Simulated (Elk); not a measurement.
# Band table of Bi (fcc type)

```
cell (Å)
  0.0000 2.5612 2.5612
  2.5612 0.0000 2.5612
  2.5612 2.5612 0.0000
atom  nuclear charge  fractional position
  1  83.00  0.0000 0.0000 0.0000
```

The cell is a prototype at a set volume, not relaxed; it needn't be the stable phase.

Level of theory: DFT with PBE, scalar-relativistic, in Elk 11.2.3 (with local patches); a Γ-centred 13×13×13 k mesh, Fermi–Dirac smearing of 0.054 eV, R·Kmax = 7.5, lmax = 8, sphere radii Bi 2.60 bohr, no spin polarisation. all-electron APW+lo with Dirac cores.

This run: fcc structure.

Spin–orbit coupling is left out of the bands (the Dirac cores keep it), which matters for the heavy atoms. Elk's basis wasn't converged run by run.

Path points, in fractions of the reciprocal vectors: Γ (0.000, 0.000, 0.000), X (0.500, 0.000, 0.500), U (0.625, 0.250, 0.625), K (0.375, 0.375, 0.750), L (0.500, 0.500, 0.500), W (0.500, 0.250, 0.750). The distance column jumps between branches of the path. Levels in eV from the Fermi level; bands 1 to 11, counted from the lowest band of the run. The gap is zero.

```
# k(1/Å) point b1 b2 b3 b4 b5 b6 b7 b8 b9 b10 b11
0.000 Γ -22.94 -22.94 -22.94 -22.88 -22.88 -13.10 4.46 4.46 4.46 8.04 9.38
0.175 - -22.95 -22.94 -22.94 -22.90 -22.89 -12.99 3.64 4.08 4.08 8.52 8.94
0.350 - -22.95 -22.93 -22.93 -22.91 -22.88 -12.68 2.14 3.24 3.24 7.50 9.17
0.526 - -22.96 -22.92 -22.90 -22.90 -22.87 -12.16 0.55 2.31 2.31 6.66 7.37
0.701 - -22.98 -22.93 -22.87 -22.87 -22.86 -11.49 -1.03 1.50 1.50 5.87 6.01
0.876 - -22.99 -22.95 -22.85 -22.85 -22.85 -10.71 -2.49 0.87 0.87 4.82 5.56
1.051 - -23.00 -22.97 -22.85 -22.83 -22.83 -10.00 -3.64 0.49 0.49 4.22 5.29
1.227 X -23.00 -22.97 -22.84 -22.83 -22.83 -9.68 -4.10 0.35 0.35 4.02 5.20
1.371 - -23.00 -22.97 -22.85 -22.83 -22.83 -9.67 -4.01 -0.25 0.44 4.36 5.75
1.516 - -22.98 -22.96 -22.86 -22.85 -22.84 -9.67 -3.74 -1.37 0.68 4.72 7.36
1.660 U -22.98 -22.94 -22.87 -22.87 -22.85 -9.73 -3.29 -2.34 1.08 5.09 9.47
2.411 K -22.98 -22.94 -22.87 -22.87 -22.85 -9.73 -3.29 -2.34 1.08 5.09 9.47
2.574 - -22.96 -22.90 -22.88 -22.87 -22.86 -9.97 -2.98 -2.59 1.69 5.64 12.07
2.737 - -22.95 -22.91 -22.89 -22.88 -22.87 -10.44 -2.99 -1.69 2.41 6.36 11.93
2.899 - -22.94 -22.93 -22.90 -22.90 -22.86 -11.07 -2.40 -0.61 3.17 7.25 10.69
3.062 - -22.94 -22.93 -22.91 -22.90 -22.86 -11.72 -1.33 0.60 3.84 8.33 9.67
3.225 - -22.94 -22.93 -22.93 -22.90 -22.88 -12.30 0.09 1.89 4.28 8.93 9.49
3.387 - -22.95 -22.94 -22.94 -22.90 -22.89 -12.74 1.76 3.15 4.45 8.57 9.37
3.550 - -22.95 -22.95 -22.95 -22.90 -22.90 -13.01 3.48 4.11 4.47 8.69 8.78
3.712 Γ -22.94 -22.94 -22.94 -22.88 -22.88 -13.10 4.46 4.46 4.46 8.04 9.38
3.890 - -22.95 -22.95 -22.95 -22.90 -22.90 -12.99 3.21 4.34 4.34 8.37 9.20
4.067 - -22.95 -22.94 -22.94 -22.89 -22.89 -12.67 1.05 4.03 4.03 7.72 10.69
4.244 - -22.94 -22.94 -22.94 -22.88 -22.88 -12.16 -1.09 3.66 3.66 7.27 10.52
4.421 - -22.95 -22.94 -22.94 -22.86 -22.86 -11.52 -2.94 3.34 3.34 7.03 9.63
4.598 - -22.94 -22.94 -22.94 -22.84 -22.84 -10.90 -4.31 3.13 3.13 6.94 9.05
4.775 L -22.95 -22.94 -22.94 -22.84 -22.84 -10.62 -4.84 3.05 3.05 6.93 8.84
4.919 - -22.94 -22.94 -22.93 -22.84 -22.84 -10.57 -4.76 2.32 2.87 7.54 7.94
5.064 - -22.94 -22.94 -22.92 -22.86 -22.84 -10.42 -4.50 0.96 2.31 7.35 8.35
5.208 - -22.94 -22.93 -22.89 -22.87 -22.84 -10.19 -4.09 -0.39 1.44 7.31 8.88
5.353 - -22.94 -22.93 -22.90 -22.88 -22.84 -9.93 -3.54 -1.51 0.45 7.67 9.39
5.498 - -22.94 -22.93 -22.91 -22.87 -22.83 -9.71 -2.91 -2.26 -0.48 8.23 9.97
5.642 W -22.94 -22.92 -22.92 -22.88 -22.84 -9.62 -2.53 -2.53 -0.97 8.60 10.52
5.795 - -22.95 -22.95 -22.88 -22.87 -22.83 -9.63 -3.20 -1.71 -0.83 7.44 8.63
5.949 - -22.98 -22.96 -22.86 -22.86 -22.83 -9.65 -3.70 -0.82 -0.44 5.84 6.98
6.102 - -23.00 -22.97 -22.85 -22.84 -22.83 -9.67 -4.00 -0.01 0.08 4.56 5.72
6.255 X -23.00 -22.97 -22.84 -22.83 -22.83 -9.68 -4.10 0.35 0.35 4.02 5.20
```

Timing: the Elk run behind this took 16 s on one thread of Arm Neoverse V1. The command was `OMP_NUM_THREADS=1 elk`. The host was shared with other jobs, which can slow a run.
